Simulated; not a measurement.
Lu2AlN3: start and end of a relaxation

The cell of Lu2AlN3 is invented: random cell by space group and Wyckoff sites (P6/mmm, No. 191). Lengths were set from tabulated atomic sizes, so they are only a guess.

start.cif

```cif
data_structure
_symmetry_space_group_name_H-M 'P6/mmm'
_symmetry_Int_Tables_number 191
_cell_length_a 5.8135
_cell_length_b 5.8135
_cell_length_c 3.8942
_cell_angle_alpha 90.000
_cell_angle_beta 90.000
_cell_angle_gamma 120.000
_cell_volume 113.98
loop_
_atom_site_label
_atom_site_type_symbol
_atom_site_symmetry_multiplicity
_atom_site_Wyckoff_symbol
_atom_site_fract_x
_atom_site_fract_y
_atom_site_fract_z
_atom_site_occupancy
Lu1 Lu 2 d 0.33333 0.66667 0.50000 1
Al1 Al 1 a 0.00000 0.00000 0.00000 1
N1 N 2 c 0.33333 0.66667 0.00000 1
N2 N 1 b 0.00000 0.00000 0.50000 1
```

Method: DFT PBE, scalar-relativistic, plane waves, PAW. Cutoff 420 eV, Gaussian smearing, Γ-centred meshes. Cell and atoms relax first on a coarse mesh and then on a finer one. In between, the cell is made exact in the group found at 0.06 Å. In metals the finer mesh still leaves noise of several meV/atom or more. The steps can't lower the symmetry of their start. No spin polarisation.

end.cif

```cif
data_structure
_symmetry_space_group_name_H-M 'P6/mmm'
_symmetry_Int_Tables_number 191
_cell_length_a 4.8442
_cell_length_b 4.8442
_cell_length_c 4.2035
_cell_angle_alpha 90.000
_cell_angle_beta 90.000
_cell_angle_gamma 120.000
_cell_volume 85.43
loop_
_atom_site_label
_atom_site_type_symbol
_atom_site_symmetry_multiplicity
_atom_site_Wyckoff_symbol
_atom_site_fract_x
_atom_site_fract_y
_atom_site_fract_z
_atom_site_occupancy
Lu1 Lu 2 d 0.33333 0.66667 0.50000 1
Al1 Al 1 a 0.00000 0.00000 0.00000 1
N1 N 2 c 0.33333 0.66667 0.00000 1
N2 N 1 b 0.00000 0.00000 0.50000 1
```

The symmetry stays P6/mmm (No. 191). The volume per atom shrinks by 25.1 %, from 19.0 to 14.2 Å³. The shortest distance goes from 1.95 Å (Al–N and Lu–N) to 2.10 Å (Al–N and Lu–N). The ratio c/a of the conventional cell changes by a factor of 1.30. The energy falls by about 0.11 eV/atom (the start's value is from the coarse mesh).

```json
{
 "Volume per atom": "14.24 Å³",
 "Density": "8.14 g/cm³",
 "Energy over the elements": "+0.40 eV/atom",
 "Gap on the 12×12×10 mesh of the 6-atom cell": "0 eV (a metal)"
}
```

The zero of energy is the elements' standard structures at the same level (N₂ as a molecule); no fitted shifts are applied. A positive value: parting into the elements would lower its energy.

The last run used Gaussian smearing of 0.10 eV. A structure relaxed within its symmetry needn't be a true minimum. In all, the 4 runs took 6.7 min on 1 thread of Arm Neoverse V1, with other jobs on the host. Another cell of Lu2AlN3 relaxed alike, in R-3m, lies 1.09 eV/atom lower, so this cell isn't the stable form at this level.
